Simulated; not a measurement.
## Trial structures of NaTaCl6

NaTaCl6 was placed in 7 structures, borrowed from other compounds or built from prototypes, and relaxed with PBEsol and then r2SCAN+rVV10 in a PAW code, symmetry kept. Energies are static, from a final single point; gaps are the least over its mesh and special points. Computed values alone, no measurements; non-magnetic cells, some hypothetical.

| start | ends in | volume (Å³/atom) | energy, r2SCAN+rVV10 (meV/atom) | gap, r2SCAN+rVV10 (eV) | shaken (PBEsol) |
| --- | --- | --- | --- | --- | --- |
| LiVF6 type (No. 225) | Fm-3m | 33.33 | 76 | 3.05 | falls 34 meV |
| MgZrF6 type (No. 225) | Fm-3m | 33.33 | 76 | 3.05 | falls 34 meV |
| MoWO6 type (No. 8) | Amm2 | 30.07 | 391 | 1.24 | falls 364 meV |
| MgTiF6 type (No. 148) | R-3 | 25.18 | 0 | 3.14 | returns (8 atoms) |
| LaAlH6 type (No. 166) | R-3m | 31.99 | 59 | 3.08 | returns (8 atoms) |
| KCrF6 type (No. 148) | R-3 | 27.31 | 31 | 3.02 | returns (8 atoms) |
| TiAlNi6 type (No. 123) | P4/mmm | 22.33 | 1073 | metal | falls 792 meV |

Energies count from the lowest cell; the last column tells what a randomly displaced small cell does when relaxed without symmetry, which tests only the distortions that fit it.

Of the symmetric cells the lowest is the one started from MgTiF6 type (No. 148), which ends in R-3 (No. 148), 31 meV an atom below the next (KCrF6 type (No. 148)). With PBEsol some shaken cells land within 15 meV an atom of the lowest symmetric one. Other structures, not tried here, could lie lower.

The start from LiVF6 type (No. 225) relaxes into the same structure as MgZrF6 type (No. 225). The cells shaken are PBEsol's, whose volumes can differ from those tabled by ten per cent. The falls are PBEsol's, in meV an atom on the shaken cell's own mesh; a cell that falls isn't a minimum, and its place in the table may change once it distorts.

The cells in order of energy (the first three):
- MgTiF6 type (No. 148): R-3, 25.18 Å³ an atom. Around Na lie 6 Cl at 2.78 Å; around Ta lie 6 Cl at 2.36 Å; around Cl lie 1 Ta at 2.36 Å and 1 Na at 2.78 Å.
- KCrF6 type (No. 148): R-3, 27.31 Å³ an atom. Around Na lie 6 Cl at 2.85 Å; around Ta lie 6 Cl at 2.36 Å; around Cl lie 1 Ta at 2.36 Å and 1 Na at 2.85 Å.
- LaAlH6 type (No. 166): R-3m, 31.99 Å³ an atom. Around Na lie 6 Cl at 2.88 Å; around Ta lie 6 Cl at 2.36 Å; around Cl lie 1 Ta at 2.36 Å and 1 Na at 2.88 Å.

The lowest symmetric cell:
```
CELL_PARAMETERS angstrom
3.15598 1.82211 5.83895
-3.15598 1.82211 5.83895
0.00000 -3.64422 5.83895
ATOMIC_POSITIONS crystal
Na 0.50000 0.50000 0.50000
Ta 0.00000 0.00000 0.00000
Cl 0.60637 0.94542 0.21667
Cl 0.94542 0.21667 0.60637
Cl 0.78333 0.39363 0.05458
Cl 0.05458 0.78333 0.39363
Cl 0.39363 0.05458 0.78333
Cl 0.21667 0.60637 0.94542
```

No spin-orbit coupling is included; it can move band edges with weight on the heavy atoms by tenths of an eV.

For some runs the program warns that the potential is rough where the density is thin, which bears on the empty states there.

Wall times with 8 atoms in the input: r2SCAN+rVV10 single point (7 runs), 11 to 37 s each; PBEsol relaxation (14 runs), 11 s to 5.7 min each; r2SCAN+rVV10 relaxation (7 runs), 29 s to 1.7 min each. They ran on 4 threads of various Arm Neoverse processors. Launch command: `dft run input.yaml --threads 4 --pin off --max-ram 4608MiB --backend cpu --events-out ev --progress --plain --runs-dir out`. Each time covers all that its run computed. The hosts were shared with other jobs. The program was a development build.
